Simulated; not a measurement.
Is this TmH2 structure a true minimum?

The cell was reached from a generator's guess, though it ends in a space group that the Crystallography Open Database lists for this formula.

Level of theory: DFT PBE, scalar-relativistic, plane waves, PAW, and for the lanthanide a 4f-in-core norm-conserving potential. Cutoff 690 eV; k points 16×16×16 on the computed 3-atom cell (Γ-centred); Gaussian smearing, width 0.10 eV; no spin polarisation.

The cell below (3 atoms, space group Fm-3m (No. 225)) is relaxed within its symmetry.

```xyz
3
Lattice="0.0000 2.5366 2.5366 2.5366 0.0000 2.5366 2.5366 2.5366 0.0000" Properties=species:S:1:pos:R:3 pbc="T T T"
Tm    0.0000    0.0000    0.0000
H     1.2683    1.2683    1.2683
H     3.8049    3.8049    3.8049
```

For the test a repeat of it with 6 atoms (edges 3.59, 3.59, 6.21 Å) was strained at random (σ = 1.5 % a component), the atoms were moved at random (σ = 0.05 Å), and all was relaxed again on a coarse 8×8×8 mesh (in the run’s order of axes) with 0.20 eV smearing, with no symmetry imposed.

Q: What happens?

A: It returns, within 1 meV/atom of the unmoved cell on that mesh and with the same symmetry when read at 0.1 Å (R-3m at 0.01 Å, so small strains and shifts remain). No instability shows in this cell; modes of other wave vectors, which need another repeat, aren't tested.

The lanthanide is trivalent by construction, without f bands, f moments or other valences.

Wall times, where recorded: PBE single point (6 atoms), 11 s; PBE cell relaxation (2 runs, 3 to 6 atoms), 45 s to 4.7 min each. They ran on one thread of Arm Neoverse V1. Launch command: `dft run input.yaml --threads 1 --pin off --max-ram 2560MiB --backend cpu --events-out ev --progress --plain --runs-dir out`. This isn't a like-for-like benchmark. The hosts were shared, and the program was a development build.
